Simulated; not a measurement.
## ZrSe2 and its competing phases

Theory: DFT PBE+D3(BJ), scalar-relativistic, plane waves, PAW. All cells share a 420 eV cutoff and Γ-centred k meshes spaced at most about 0.3 Å⁻¹ (about 0.25 or finer for metals, 2π included). No spin polarisation.

Formation energies are uncorrected and refer to the elements' standard structures at the same level.

These are static total energies at zero pressure. For metals, differences of a few meV/atom aren't resolved.

The competitors are the elements and 5 reference phases of this chemical system (from databases or known types: Zr2Se, Zr2Se3, ZrSe, ZrSe2, ZrSe3), relaxed at the same level; other known phases may be missing.

The candidate was reached from: sheets of the CeSe2 type stacked in turn.

```
Zr Se
1.0
     3.74409    0.00000    0.00000
    -1.87204    3.24247    0.00000
     0.00000    0.00000   12.84424
Zr Se
2 4
Cartesian
  1.8720 1.0808 9.7337
  0.0000 2.1616 3.1106
  0.0000 2.1616 11.3292
  0.0000 0.0000 8.1424
  1.8720 1.0808 1.5150
  0.0000 0.0000 4.7018
```

Question: Is it stable, and against what?

Answer: Not the lowest form: another structure of the same formula lies lower. Its formation energy is -1.317 eV/atom. The lowest competing phase at this composition is this:

```tsv
phase	space group	source	share of atoms	ΔE_f (eV/atom)
ZrSe2	P-3m1 (No. 164)	Materials Project	1.0000	-1.344
```

The candidate lies 27 meV/atom above this phase. The candidate matches no cell in the subsets of the Crystallography Open Database and the Materials Project at hand. That margin is within the range where metastable phases are often made. Whether it is a true minimum wasn't tested by phonons.
